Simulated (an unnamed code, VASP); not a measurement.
# Cross-check of Si6H2S between VASP and the unnamed code, part 2 of 2

One calculation is typed for both programs; each brings its own data sets. How far apart do they land? The cell is taken from a series of runs on this material, whose earlier steps may have relaxed, scaled, displaced or heated it; both programs get it as it stands.

VASP 6.6.1 and the unnamed code.

So far: Set-up; the unnamed code: single point, PBE.

## (3) VASP: single point, PBE

Level of this step: PBE; plane waves and PAW (H, S, Si) (VASP).

The same cell, functional, mesh and smearing now go to VASP, with its own data sets.

Lines of VASP's logs that name or quote its potential files are left out.

INCAR

```
SYSTEM = Si6H2S
PREC = Accurate
ENCUT = 400
EDIFF = 1E-06
NELM = 120
ISMEAR = -1
SIGMA = 0.02
LREAL = Auto
ALGO = Normal
GGA = PE
NBANDS = 92
LORBIT = 11
LWAVE = .FALSE.
LCHARG = .FALSE.
ISIF = 2
LDIPOL = .TRUE.
IDIPOL = 3
DIPOL = 0.5 0.5 0.513
LVHAR = .TRUE.
LASPH = .TRUE.
GGA_COMPAT = .FALSE.
EFERMI = MIDGAP
NELMDL = -8
KPAR = 4
```

POSCAR

```
Si6H2S
1.0
    7.6791796437      0.0000000000      0.0000000000
    3.8395898218      6.6503646517      0.0000000000
    0.0000000000      0.0000000000     24.9237769138
H S Si
8 4 24
Direct
    0.0878915260      0.0844562739      0.7200570380
    0.5878915260      0.0844562739      0.7200570380
    0.0878915260      0.5844562739      0.7200570380
    0.5878915260      0.5844562739      0.7200570380
    0.0000000000      0.0000000000      0.2808563090
    0.5000000000      0.0000000000      0.2808563090
    0.0000000000      0.5000000000      0.2808563090
    0.5000000000      0.5000000000      0.2808563090
    0.9861956192      0.9842377781      0.7110861009
    0.4861956192      0.9842377781      0.7110861009
    0.9861956192      0.4842377781      0.7110861009
    0.4861956192      0.4842377781      0.7110861009
    0.9976022852      0.9973118754      0.6242917347
    0.4976022852      0.9973118754      0.6242917347
    0.9976022852      0.4973118754      0.6242917347
    0.4976022852      0.4973118754      0.6242917347
    0.8310365193      0.3308191515      0.5925931021
    0.3310365193      0.3308191515      0.5925931021
    0.8310365193      0.8308191515      0.5925931021
    0.3310365193      0.8308191515      0.5925931021
    0.8336865147      0.3331420619      0.4976654121
    0.3336865147      0.3331420619      0.4976654121
    0.8336865147      0.8331420619      0.4976654121
    0.3336865147      0.8331420619      0.4976654121
    0.1670061702      0.1665038437      0.4656059694
    0.6670061702      0.1665038437      0.4656059694
    0.1670061702      0.6665038437      0.4656059694
    0.6670061702      0.6665038437      0.4656059694
    0.1666666670      0.1666666670      0.3708809070
    0.6666666670      0.1666666670      0.3708809070
    0.1666666670      0.6666666670      0.3708809070
    0.6666666670      0.6666666670      0.3708809070
    0.0000000000      0.0000000000      0.3394349110
    0.5000000000      0.0000000000      0.3394349110
    0.0000000000      0.5000000000      0.3394349110
    0.5000000000      0.5000000000      0.3394349110
```

KPOINTS

```
Automatic mesh
0
Gamma
3 3 1
0 0 0
```

The projector-augmented-wave data sets are H, S and Si (PBE family, release 64).

The run is started by

```console
mpirun -np 4 vasp_std
```

Numbers of over 12 decimals in the logs are rounded to 6 here.

The program printed:

```text
[banner, memory and clock lines left out]
running    4 mpi-ranks, on    1 nodes
[...]
LDA part: xc-table for (Slater+PW92), standard interpolation
 POSCAR, INCAR and KPOINTS ok, starting setup
[...]
entering main loop
       N       E                     dE             d eps       ncg     rms          rms(c)
DAV:   1     0.562475136907E+03    0.56248E+03   -0.38356E+04   920   0.862E+02
DAV:   2    -0.105748566597E+03   -0.66822E+03   -0.63729E+03  1232   0.181E+02
DAV:   3    -0.176597678198E+03   -0.70849E+02   -0.69560E+02  1088   0.577E+01
DAV:   4    -0.179734677420E+03   -0.31370E+01   -0.31208E+01  1280   0.137E+01
[...]
DAV:  32    -0.175360423628E+03   -0.31600E-05   -0.18963E-07   728   0.100E-03    0.271E-03
DAV:  33    -0.175360428993E+03   -0.53655E-05   -0.22841E-07   760   0.103E-03    0.594E-04
DAV:  34    -0.175360429983E+03   -0.98954E-06   -0.63742E-08   736   0.504E-04
   1 F= -.17536043E+03 E0= -.17536043E+03  d E =-.201206E-09
```

OUTCAR, selected parts (step 3):

```text
  Total        6.2446481      7.3612591      3.3514929     -0.9830971      0.0642028     -0.0148434
  in kB        7.8603958      9.2659200      4.2186622     -1.2374649      0.0808147     -0.0186840
  external PRESSURE =       7.1149926 kB  Pullay stress =       0.0000000 kB

 POSITION                                       TOTAL-FORCE (eV/Angst)
 -----------------------------------------------------------------------------------
      0.99921      0.56167     17.94654        -0.033896     -0.017003     -0.006972
      4.83880      0.56167     17.94654        -0.033896     -0.017003     -0.006972
      2.91901      3.88685     17.94654        -0.033896     -0.017003     -0.006972
      6.75860      3.88685     17.94654        -0.033896     -0.017003     -0.006972
      0.00000      0.00000      7.00000         0.000107     -0.000477     -0.769258
      3.83959      0.00000      7.00000         0.000107     -0.000477     -0.769258
      1.91979      3.32518      7.00000         0.000107     -0.000477     -0.769258
      5.75938      3.32518      7.00000         0.000107     -0.000477     -0.769258
     11.35224      6.54554     17.72295         0.036078      0.021650     -0.018707
      7.51265      6.54554     17.72295         0.036078      0.021650     -0.018707
      9.43245      3.22036     17.72295         0.036078      0.021650     -0.018707
      5.59286      3.22036     17.72295         0.036078      0.021650     -0.018707
     11.49004      6.63249     15.55971        -0.002726     -0.002876      0.021192
      7.65045      6.63249     15.55971        -0.002726     -0.002876      0.021192
[...]
-----------------------------------------------------------------------------------
    total drift:                                0.004651     -0.003877     -0.001425

  FREE ENERGIE OF THE ION-ELECTRON SYSTEM (eV)
  ---------------------------------------------------
  free  energy   TOTEN  =      -175.3604299828 eV

  energy  without entropy=     -175.3604299826  energy(sigma->0) =     -175.36042998

[... 3 further parts left out ...]
[key lines of the parts left out:]
E-fermi :   0.4584
```

## (4) Differences

Known differences besides the potentials themselves: the cutoff is 420 eV in the unnamed code and 400 eV in VASP (PREC = Accurate, projectors in real space). Total energies have different zeros and are not compared.

The two programs side by side:

```csv
quantity,unnamed code,VASP,difference
gap on the k mesh (eV),0.841,0.847,-0.005
```

Forces on 10 of the 36 atoms, those with the largest forces and the largest differences (eV/Å; atoms numbered as in POSCAR):

```csv
atom,"unnamed code x, y, z","VASP x, y, z"
H6,"0.000, -0.001, -0.773","0.000, 0.000, -0.769"
H7,"0.000, -0.001, -0.773","0.000, 0.000, -0.769"
H8,"0.000, -0.001, -0.773","0.000, 0.000, -0.769"
S10,"0.000, 0.001, -0.002","0.036, 0.022, -0.019"
S11,"0.000, 0.001, -0.002","0.036, 0.022, -0.019"
S12,"0.000, 0.001, -0.002","0.036, 0.022, -0.019"
Si33,"0.000, 0.001, 0.849","0.000, 0.001, 0.849"
Si34,"0.000, 0.001, 0.849","0.000, 0.001, 0.849"
Si35,"0.000, 0.001, 0.849","0.000, 0.001, 0.849"
Si36,"0.000, 0.001, 0.849","0.000, 0.001, 0.849"
```

The forces differ by 12 meV/Å r.m.s., which is 5.5 % of the r.m.s. force of 0.221 eV/Å (both taken over all components). A gap on the mesh is an upper bound, since the band edges may lie between its points. Where the cell holds vacuum, a pressure given here is an average over it and none of the material.

## (5) Outcome

| Quantity | Value |
| --- | --- |
| r.m.s. force difference (single point, PBE) | 5.5 % of the r.m.s. force |

What this shows: The r.m.s. force difference is 5.5 % of the r.m.s. force (single point, PBE), beyond the 3 % picked in this series as the mark of a large difference. What causes the difference of the single point, PBE pair stays open here. How closely two codes agree says nothing of how well the functional describes the real material.

[Lines on the potential files, build, host, timing and source positions are cut from VASP's logs without a mark.]

[Logs are printed without paths, hosts, clocks, repeated set-up lines and the standing remarks that a program may print on its own settings, such as how far it seeks lower states.]

[Hosts, paths, dates, database ids (printed as entryN), source tags and the programs' standing remarks are cut or masked in the printed files.]

[VASP runs that did not converge can be left out without a line of their own.]
